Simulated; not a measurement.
Input and command of a plane-wave DFT calculation:

```yaml
crystal:
  lattice:
    - [5.9969592349, 0.0, 0.0]
    - [-2.9984796175, 5.1935190429, 0.0]
    - [0.0, 0.0, 4.7321933867]
  atoms:
    - { symbol: Rb, position: [0.3333333333, 0.6666666667, 0.5] }
    - { symbol: Rb, position: [0.6666666667, 0.3333333333, 0.5] }
    - { symbol: H, position: [0.2252383425, 0.0, 0.1995025087] }
    - { symbol: H, position: [0.0, 0.2252383425, 0.1995025087] }
    - { symbol: H, position: [0.7747616575, 0.7747616575, 0.1995025087] }
    - { symbol: H, position: [0.0, 0.7747616575, 0.8004974913] }
    - { symbol: H, position: [0.7747616575, 0.0, 0.8004974913] }
    - { symbol: H, position: [0.2252383425, 0.2252383425, 0.8004974913] }
    - { symbol: Pt, position: [0.0, 0.0, 0.0] }
basis:
  ecutwfc: 420
kpoints:
  mp_grid: { grid: [6, 6, 6] }
hamiltonian:
  xc: pbe
scf:
  occupations: { method: gaussian, width: 0.02 }
output:
  forces: true
  stress: true
  eigenvalues: true
relax:
  adjacent_minimum: "off"
  f_tol: 0.01
  max_steps: 80
  cell: { stress_tol: 0.05 }
```

```bash
dft run input.yaml --threads 1 --pin off --max-ram 2560MiB --backend cpu --events-out ev --progress --plain --runs-dir out
```

Processor: Arm Neoverse V1, 1 thread, on a host shared with other jobs.

**Question.** How long does it run, and how much memory does it take?

**Answer.** About 32 s on 1 thread of Arm Neoverse V1, with other jobs on the host, peak memory 0.46 GiB. It solves 30 bands at 34 k points (the mesh reduced by the symmetry that the task leaves, which can be less than the crystal's) with about 2925 plane waves (on the last cell), in 24 SCF iterations over 4 ionic steps.
